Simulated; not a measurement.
SrCaF₄ on the sites of the fluorite structure (relaxed group P4/mmm) was relaxed with 3 functionals, cell and atoms free, the symmetry of the start kept (meshes: PBE 6×6×4, r2SCAN 6×6×4, PBEsol 6×6×4). (Calculated; spin-unpolarised; the phase may be known or hypothetical.)

The PBEsol result:
```yaml
crystal:
  lattice:
    - [3.94692, 0.00000, 0.00000]
    - [0.00000, 3.94692, 0.00000]
    - [0.00000, 0.00000, 5.61760]
  atoms:
    - { symbol: Sr, position: [0.00000, 0.00000, 0.00000] }
    - { symbol: F, position: [0.00000, 0.50000, 0.73801] }
    - { symbol: F, position: [0.00000, 0.50000, 0.26199] }
    - { symbol: Ca, position: [0.50000, 0.50000, 0.50000] }
    - { symbol: F, position: [0.50000, 0.00000, 0.26199] }
    - { symbol: F, position: [0.50000, 0.00000, 0.73801] }
```

The symmetry is P4/mmm (No. 123, tetragonal); conventional cell a = 3.947 Å, c = 5.618 Å, 14.59 Å³ an atom. Sr is surrounded by 8 F at 2.46 Å; F is surrounded by 2 Ca at 2.38 Å and 2 Sr at 2.46 Å; Ca is surrounded by 8 F at 2.38 Å.

Problem. Order the functionals by the relaxed volume, smallest first.
A. PBE
B. r2SCAN
C. PBEsol

Solution. C (14.59 Å³/atom), B (14.78 Å³/atom), A (15.33 Å³/atom).

Problem. What lattice does r2SCAN give?

Solution. a = 3.963 Å, c = 5.647 Å; the volume differs by +1.4 % from PBEsol's. Sr has 8 F at 2.47 Å; F has 2 Ca at 2.39 Å and 2 Sr at 2.47 Å; Ca has 8 F at 2.39 Å.

Problem. How does the cell change with PBE?

Solution. a = 4.014 Å, c = 5.710 Å; the volume differs by +5.1 % from PBEsol's. Sr has 8 F at 2.50 Å; F has 2 Ca at 2.43 Å and 2 Sr at 2.50 Å; Ca has 8 F at 2.43 Å.

Problem. Held at the r2SCAN cell, what mean stress does PBE find, and does its sign point to its own minimum?

Solution. Yes. PBE +2.80 GPa, and its relaxed volume is +3.7 % from r2SCAN's. Compression counts positive, so a positive stress asks for a larger cell.

Wall times with 6 atoms in the input: PBE band structure, 3.9 s; PBE relaxation, 12 s; PBEsol relaxation, 14 s; r2SCAN relaxation, 19 s. They ran on 2 threads of AMD EPYC 7R13 (Zen 3). Launch command: `dft run input.yaml --threads 2 --pin off --max-ram 29491MiB --backend cpu --events-out ev --progress --plain --runs-dir out`. This isn't a like-for-like benchmark. The hosts were shared, and the program was a development build.
